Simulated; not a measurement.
Method: DFT PBE, scalar-relativistic, plane waves, PAW. Settings of the last relaxation (4-atom cell): 420 eV, 8×8×8 k points, Gaussian smearing of 0.02 eV, no spin polarisation.

Formation energies are uncorrected and refer to the elements' standard structures at the same level (Cl₂ as a molecule).

Task: Give a relaxed trial structure of a tetragonal semiconductor with formula LaCl3, with a gap near 2.4 eV, a formation energy near −2.11 eV/atom and a density near 4.51 g/cm³, in a cell of 4 atoms. Its symmetry should be I4/mmm (No. 139).

Result: LaCl3, space group I4/mmm (No. 139). La has 12 Cl at 3.13–3.27 Å; Cl on a site of symmetry -4m2 has 4 La at 3.13 Å and 8 Cl at 3.13–3.27 Å; Cl on a site of symmetry 4/mmm is surrounded by 8 Cl at 3.13 Å and 4 La at 3.27 Å.

```yaml
crystal:
  lattice:
    - [-2.31512, 2.31512, 4.20844]
    - [2.31512, -2.31512, 4.20844]
    - [2.31512, 2.31512, -4.20844]
  atoms:
    - { symbol: La, position: [0.00000, 0.00000, 0.00000] }
    - { symbol: Cl, position: [0.75000, 0.25000, 0.50000] }
    - { symbol: Cl, position: [0.25000, 0.75000, 0.50000] }
    - { symbol: Cl, position: [0.50000, 0.50000, 0.00000] }
```

The volume per atom is 22.56 Å³, the density is 4.51 g/cm³ and the formation energy is −2.107 eV/atom. The gap on the 8×8×8 mesh of the 4-atom cell is 2.42 eV.

The cell was found from a structure generator's guess, not taken from experiment. The answer needn't be unique; the calculation gave this one.

Kohn–Sham gaps at this level usually fall short of measured ones. Symmetry constrained the relaxation, so the result can be a saddle point.

Wall time of the runs with 4 atoms in the input, where recorded: PBE single point, 4.6 s; PBE cell relaxation (2 runs), 27 to 33 s each. They ran on one thread of Arm Neoverse V2. Launch command: `dft run input.yaml --threads 1 --pin off --max-ram 2560MiB --backend cpu --events-out ev --progress --plain --runs-dir out`. This isn't a like-for-like benchmark. The hosts were shared, so the times are rough. The program was a development build.
